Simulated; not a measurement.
The cell of MgSe is invented: 4-connected net, two elements alternating (P4_2/mnm, No. 136). Its size is a rough estimate.

```
CELL_PARAMETERS angstrom
7.04228 0.00000 0.00000
0.00000 7.04228 0.00000
0.00000 0.00000 4.15930
ATOMIC_POSITIONS crystal
Mg 0.68236 0.68236 0.00000
Mg 0.81764 0.18236 0.50000
Mg 0.31764 0.31764 0.00000
Mg 0.18236 0.81764 0.50000
Se 0.81764 0.81764 0.50000
Se 0.68236 0.31764 0.00000
Se 0.18236 0.18236 0.50000
Se 0.31764 0.68236 0.00000
```

These are results of an electronic-structure code, DFT PBE, scalar-relativistic, plane waves, PAW, not measurements. Cutoff 420 eV, Gaussian smearing, Γ-centred meshes. Cell and atoms relax first on a coarse mesh and then on a converged one. In between, the cell is made exact in the group found at 0.06 Å. The steps can't lower the symmetry of their start. No spin polarisation.

A guess keeps its type if space group and coordination stay and the shape of the cell changes little (axis ratios within about 15 %, angles within 6°); the volume may change.

Question: Will the relaxed cell still be of the starting type?

Answer: It keeps its type. The symmetry stays P4_2/mnm (No. 136). The volume per atom grows by 9.0 %, from 25.8 to 28.1 Å³. The shortest distance goes from 2.48 Å (Mg–Se) to 2.58 Å (Mg–Se). The ratio c/a of the conventional cell changes by a factor of 1.01. Counting neighbours within 15 % of an atom's shortest distance, the start has Mg 4, Se 4 and the end Mg 4, Se 4.

Energies over the elements count from the elements' standard structures at the same level, with no fitted energy shifts.

Question: At what energy does it end?

Answer: −1.237 eV/atom. Whether it is stable depends on the other phases of the system, which aren't compared here.

The last run used a 4×4×6 mesh (in the run's order of axes) for its 8-atom cell and Gaussian smearing of 0.02 eV. The reference form of Se is held partly by dispersion forces, which this level lacks. A later test with randomly moved atoms came back to the same energy, though modes that don't fit the test's cell weren't probed.

Wall times with 8 atoms in the input, where recorded: PBE single point, 10 s; PBE cell relaxation (2 runs), 65 to 72 s each. They ran on one thread of Arm Neoverse V2. Launch command: `dft run input.yaml --threads 1 --pin off --max-ram 2560MiB --backend cpu --events-out ev --progress --plain --runs-dir out`. This isn't a like-for-like benchmark. The hosts were shared with other jobs. The program was a development build.
